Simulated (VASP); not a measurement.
Input of a VASP 6.6.1 run:

The input INCAR:

```
ALGO = Fast
EDIFF = 1E-6
ENCUT = 520
GGA = PE
ISIF = 2
ISMEAR = -1
LASPH = T
LCHARG = T
LELF = T
LREAL = F
LVHAR = T
LWAVE = F
NBANDS = 16
NELM = 100
PREC = Accurate
SIGMA = 0.02
```

The input KPOINTS:

```
k-points
0
Gamma
  6 6 4
```

File POSCAR:

```
AlAs
1.0
    3.7579708945      0.0000000000      0.0000000000
   -1.8789854473      3.2544982613      0.0000000000
    0.0000000000      0.0000000000      5.9068880427
Al As
2 2
Direct
    0.0000000000      0.0000000000      0.0000000000
    0.0000000000      0.0000000000      0.5000000000
    0.3333333333      0.6666666667      0.2500000000
    0.6666666667      0.3333333333      0.7500000000
```

Potentials or basis: VASP PAW PBE potentials, release 64 (Al, As).

Command:

```sh
$ cat potpaw_PBE.64/Al/POTCAR potpaw_PBE.64/As/POTCAR > POTCAR
$ mpirun -np 1 vasp_std > vasp.out
```

(1) Predict the band gap on the k mesh.

(2) What does it give for the pressure?

Results:

(1) none (metal or under the smearing width).

(2) 2.7 GPa.

Cost: the PBE single point behind this (4 atoms in its input) needed 19 s on one MPI rank of Intel Xeon Platinum 8488C (Sapphire Rapids). The host was shared with other jobs.
